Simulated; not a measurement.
The calculation used DFT PBE, scalar-relativistic, plane waves, PAW. All cells share a 420 eV cutoff and Γ-centred k meshes spaced at most about 0.3 Å⁻¹ (about 0.25 or finer for metals, 2π included). Collinear spin in cells that started with moments and kept them past the coarse steps, no spin elsewhere.

Temperature and zero-point effects are left out.

Two forms of VSn were relaxed alike.

A. (site moments V 1.1 μB)

```
V Sn
1.0
     0.00000    2.73482    2.73482
     2.73482    0.00000    2.73482
     2.73482    2.73482    0.00000
V Sn
1 1
Direct
  0.00000 0.00000 0.00000
  0.50000 0.50000 0.50000
```

B. (no spin)

```
V Sn
1.0
     0.00000    3.32747    3.32747
     3.32747    0.00000    3.32747
     3.32747    3.32747    0.00000
V Sn
2 2
Direct
  0.75000 0.75000 0.75000
  0.50000 0.50000 0.50000
  0.00000 0.00000 0.00000
  0.25000 0.25000 0.25000
```

Task: Which is lower in energy, and by how much?

Result: They are level within the accuracy (6 meV/atom apart, with A the lower in these runs). A has the rock salt type, space group Fm-3m (No. 225), 20.5 Å³/atom and no gap on its mesh; B has the NaTl (B32) type, space group Fd-3m (No. 227), 18.4 Å³/atom and no gap. Counting all near atoms (those within 1.25 times the shortest distance at each site; a plus sign parts nearer from farther groups), A has V 6, Sn 6 and B has V 8+6, Sn 8+6. Their magnetic states differ too, which can make part of the margin. Even the lower one lies +0.54 eV/atom against the reference forms of the elements (uncorrected), so neither is stable at this level. In A, around V lie 6 Sn at 2.73 Å; Sn is surrounded by 6 V at 2.73 Å. In B, around V lie 4 V at 2.88 Å, 4 Sn at 2.88 Å and 6 Sn at 3.33 Å; Sn has 4 Sn at 2.88 Å, 4 V at 2.88 Å and 6 V at 3.33 Å. Both come from invented guesses. A third cell relaxed alike, in P-6m2, lies 0.31 eV/atom below the lower of the two.

For metals, differences of a few meV/atom aren't resolved. Another magnetic order may lie lower. Trial moments died out on the coarse mesh in Fd-3m; another magnetic start might hold. Cells relaxed within their symmetry can be saddle points.

Wall time of the runs, where recorded: PBE single point (4 atoms), 8.9 s; PBE cell relaxation (3 runs, 2 to 4 atoms), 44 s to 8.3 min each. They ran on one thread of Intel Xeon Platinum 8259CL (Skylake/Cascade Lake). Launch command: `dft run input.yaml --threads 1 --pin off --max-ram 2560MiB --backend cpu --events-out ev --progress --plain --runs-dir out`. This isn't a like-for-like benchmark. The hosts were shared with other jobs. The program was a development build.
